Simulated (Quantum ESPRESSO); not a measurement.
The system is TePt.

```
Pt Te
1.0
     3.95488    0.00000    0.00000
    -1.97744    3.42502    0.00000
     0.00000    0.00000    3.85976
Pt Te
1 1
Direct
  0.00000 0.00000 0.00000
  0.66667 0.33333 0.50000
```

Measurements of this composition are mostly on another form, of space group No. 166.

Base run:

- Program: Quantum ESPRESSO 7.5
- Functional: PBE
- Potentials or basis: SSSP 1.3 efficiency PBE
- Cutoff: 748 eV
- Density cutoff: 5987 eV
- k mesh: 8 × 8 × 7
- Occupations: fermi-dirac, width 0.05 eV
- Spin: no spin polarisation

Its results: band gap on the k mesh none (metal or under the smearing width); pressure -11.3 GPa.

Task: The run is repeated on the same cell with these changes: potentials or basis from SSSP 1.3 efficiency PBE to SG15 PBE 1.2; cutoff from 748 eV to 952 eV; density cutoff from 5987 eV to 3810 eV; k mesh from 8 × 8 × 7 to 3 × 3 × 3; valence electrons from 22 to 34. What comes out?

Result: Band gap on the k mesh none (metal or under the smearing width); pressure -11.9 GPa.

Caveats: some runs use coarse meshes.

Not every run made on this cell is shown here.

Cost: of two timed runs behind this (PBE single point; inputs of 2 atoms), the shorter took 5.5 s of wall time and the longer 29 s, on 1 to 2 threads or MPI ranks of Arm Neoverse V1 or Arm Neoverse V2. The hosts were shared with other jobs, which can slow a run.
